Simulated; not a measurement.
# 4 guesses for Gd2YN3 and where they end

Level of theory: DFT PBE, scalar-relativistic, plane waves, PAW. All cells share a 420 eV cutoff and Γ-centred k meshes spaced about 0.3 Å⁻¹ or finer (0.25 for metals, 2π included). Collinear spin in cells that started with moments and kept them past the coarse steps, no spin elsewhere.

Each guess was relaxed in cell and atoms at zero pressure, within the symmetry of its start. All energies are static (0 K, no zero-point motion). Coordination counts N atoms around Gd and Y (those within 1.25 times the shortest such distance or 1.15 times the sum of covalent radii, 1.27 where that leaves under three).

```tsv
guess	made from	start group	V start (Å³/atom)	end group	V end (Å³/atom)	coordination at the end	gap on mesh (eV)	largest moment (μB)	E over the lowest end (meV/atom)
1	a cell proposed by chemical analogy	P-3m1	15.7	P-3m1	15.2	Gd 6, Y 6	0	6.9	0
2	a cell proposed by chemical analogy	C2/m	15.7	C2/m	15.2	Gd 6, Y 6	0	6.9	0
3	a cell proposed by chemical analogy	I4/mmm	15.7	I4/mmm	15.2	Gd 6, Y 6	0	6.8	0
4	a cell proposed by chemical analogy	Immm	15.7	?	?	?	?	?	?
```

Guess 4 as it starts:

```cif
data_structure
_symmetry_space_group_name_H-M 'P 1'
_symmetry_Int_Tables_number 1
_cell_length_a 6.1295
_cell_length_b 6.1295
_cell_length_c 6.1295
_cell_angle_alpha 146.474
_cell_angle_beta 131.794
_cell_angle_gamma 59.994
_cell_volume 93.96
loop_
_atom_site_label
_atom_site_type_symbol
_atom_site_fract_x
_atom_site_fract_y
_atom_site_fract_z
_atom_site_occupancy
Y1 Y 0.00000 0.00000 0.00000 1
Gd1 Gd 0.66667 0.66667 0.00000 1
Gd2 Gd 0.33333 0.33333 0.00000 1
N1 N 0.83333 0.33333 0.50000 1
N2 N 0.16667 0.66667 0.50000 1
N3 N 0.50000 0.00000 0.50000 1
```

Task: Predict the end of this guess and its energy over the lowest end.

Result: It ends in Y and Gd ordered on rock salt sites, space group Immm (No. 71), with a = 3.506 Å, b = 4.958 Å, c = 10.523 Å, 15.2 Å³/atom and no gap; its coordination is Gd 6, Y 6, with moments up to 6.8 μB. It lies 0 meV/atom over the lowest end, within the noise of guess 3 and so the highest of the set. Counting N atoms around Gd and Y, this end and the lowest (guess 1) both have Gd 6, Y 6.

```yaml
crystal:
  lattice:
    - [-1.75291, 2.47906, 5.26126]
    - [1.75291, -2.47906, 5.26126]
    - [1.75291, 2.47906, -5.26126]
  atoms:
    - { symbol: Y, position: [0.00000, 0.00000, 0.00000] }
    - { symbol: Gd, position: [0.66639, 0.66639, 0.00000] }
    - { symbol: Gd, position: [0.33361, 0.33361, 0.00000] }
    - { symbol: N, position: [0.83538, 0.33538, 0.50000] }
    - { symbol: N, position: [0.16462, 0.66462, 0.50000] }
    - { symbol: N, position: [0.50000, 0.00000, 0.50000] }
```

Energies over the elements count from the elements' standard structures at the same level (N₂ as a molecule), with no fitted energy shifts.

Task: Is the lowest end bound against the elements?

Result: Yes: its formation energy is −1.60 eV/atom. Whether it is stable depends on the other phases of the system, which aren't compared here.

For metals, differences of a few meV/atom aren't resolved. The 4f shell of Gd is treated without a Hubbard U, which places its levels poorly. The magnetic state reached may not be the lowest. Cells relaxed within their symmetry can be saddle points. A lower structure may well exist outside this small set. Some structure types and database cells were kept out of the candidates from the start, so a known form may be missing.

Cost: 8 of the runs behind this (PBE cell relaxation; inputs of 6 to 12 atoms) needed 31 s to 17 min of wall time each (median 4 min), on one thread of Intel Xeon Platinum 8259CL (Skylake/Cascade Lake). Launch command: `dft run input.yaml --threads 1 --pin off --max-ram 2560MiB --backend cpu --events-out ev --progress --plain --runs-dir out`. The hosts were shared with other jobs. The program was a development build.
